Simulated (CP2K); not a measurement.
The system is NbC.

```xyz
2
Lattice="2.7900 0.0000 0.0000 0.0000 2.7900 0.0000 0.0000 0.0000 2.7900" Properties=species:S:1:pos:R:3 pbc="T T T"
Nb    0.0000    0.0000    0.0000
C     1.3950    1.3950    1.3950
```

The cell was built by a generator and needn't be a form met in nature.

Base run:

| Property | Result |
| --- | --- |
| Program | CP2K 2026.2 |
| Functional | WC |
| Potentials or basis | POTENTIAL_UZH Nb GTH-PBE-q13, C GTH-PBE-q4; TZVP-MOLOPT-PBE-GTH basis |
| Density cutoff | 9184 eV |
| k mesh | 10 × 10 × 10 |
| Occupations | fermi-dirac, width 0.05 eV |
| Spin | no spin polarisation |

Its results: band gap on the k mesh none (metal or under the smearing width); pressure -2.4 GPa.

Problem. The run is repeated on the same cell with these changes: functional from WC to PBEsol. What comes out?

Solution. Band gap on the k mesh none (metal or under the smearing width); pressure -3.9 GPa.

Caveats: the potentials were made for another functional, which shifts forces and pressure; the basis of atomic orbitals isn't converged, which shifts pressures, moduli and gaps.

Wall times with 2 atoms in the input: PBEsol band structure, 71 s; WC single point, 75 s. They ran on one thread of Arm Neoverse V2. Launch command of the longer: `OMP_NUM_THREADS=1 cp2k.psmp -i nbc_scf.inp -o nbc_scf.out`. This isn't a like-for-like benchmark. The hosts were shared with other jobs, which can slow a run.
